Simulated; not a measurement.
## Levels of theory for Al₄Sb₃N (ordering on wurtzite)

All numbers come from a plane-wave code. (Calculated; non-magnetic; the phase may be known or hypothetical.)

The cell is an ordered 8-atom cell of Al₄Sb₃N on the wurtzite lattice (P3m1); cell and atoms were relaxed with r2SCAN. The symmetry is P3m1 (No. 156, trigonal); a = 4.097 Å, c = 13.382 Å in the conventional setting, 24.31 Å³ an atom. Around N lie 4 Al at 1.85–2.39 Å; around Sb lie 4 Al at 2.59–2.67 Å; around Sb lie 4 Al at 2.62–2.65 Å; around Sb lie 4 Al at 2.58–2.66 Å; around Al lie 1 N at 1.85 Å and 3 Sb at 2.62 Å; around Al lie 4 Sb at 2.58–2.67 Å; around Al lie 4 Sb at 2.59–2.65 Å; around Al lie 3 N at 2.39 Å and 1 Sb at 2.66 Å.

```cif
data_structure
_symmetry_space_group_name_H-M 'P3m1'
_symmetry_Int_Tables_number 156
_cell_length_a 4.0968
_cell_length_b 4.0968
_cell_length_c 13.3816
_cell_angle_alpha 90.000
_cell_angle_beta 90.000
_cell_angle_gamma 120.000
_cell_volume 194.50
loop_
_atom_site_label
_atom_site_type_symbol
_atom_site_symmetry_multiplicity
_atom_site_Wyckoff_symbol
_atom_site_fract_x
_atom_site_fract_y
_atom_site_fract_z
_atom_site_occupancy
N1 N 1 c 0.66667 0.33333 0.99740 1
Sb1 Sb 1 c 0.66667 0.33333 0.49826 1
Sb2 Sb 1 b 0.33333 0.66667 0.77467 1
Sb3 Sb 1 b 0.33333 0.66667 0.22212 1
Al1 Al 1 c 0.66667 0.33333 0.85936 1
Al2 Al 1 c 0.66667 0.33333 0.29877 1
Al3 Al 1 b 0.33333 0.66667 0.57642 1
Al4 Al 1 b 0.33333 0.66667 0.02299 1
```

Relaxed lattice by functional, symmetry kept:
```tsv
functional	k mesh	a (Å)	c (Å)	volume (Å³/atom)
PBE	12×12×2	4.122	13.517	24.86
r2SCAN	6×6×2	4.097	13.382	24.31
```

On this one geometry the levels give:

| level | k mesh | gap (eV) | kind | edges | least direct gap (eV) |
| --- | --- | --- | --- | --- | --- |
| PBE | 12×12×2 | none (overlap 0.33) | – | – | – |
| PBE+SOC | 12×12×2 | none (overlap 0.24) | – | – | – |
| r2SCAN | 12×12×2 | none (overlap 0.24) | – | – | – |

All runs use a smearing of 0.02 eV.
Wave cutoffs: 420 eV, 500 eV (r2SCAN).
Points off the special ones are mesh points or PBE's searched band edges, reused at the other levels.

r2SCAN gives no gap: the lowest nominally empty band dips 0.24 eV below the top of the last filled one (its bottom at K–Γ (0.75 of the way from K), the top at Γ), so the cell is a metal or semimetal at this level. With PBE+SOC the bands overlap by 0.24 eV (counted from 1, band 62 peaks at A and band 63 bottoms out at Γ–M (0.33 of the way from Γ)): no gap.

No level opens a gap, but no hybrid is among them, and semilocal functionals can close a real gap.

Only the levels marked +SOC include spin-orbit coupling.

Time and hardware: 5 timed runs behind this (inputs of 8 atoms) took 8.8 to 97 s of wall time each (median 25 s), on 2 threads of AMD EPYC 7R13 (Zen 3), plus one NVIDIA H100 GPU for one of the runs. For example: PBE band structure, 17 s on 2 threads; r2SCAN single point, 25 s on 2 threads; r2SCAN relaxation, 40 s on 2 threads; PBE relaxation, 97 s on 2 threads. Launch command of the longest: `dft run input.yaml --threads 2 --pin off --max-ram 18432MiB --backend cpu --events-out ev --progress --plain --runs-dir out`. This isn't a like-for-like benchmark. The hosts were shared, and the program was a development build.
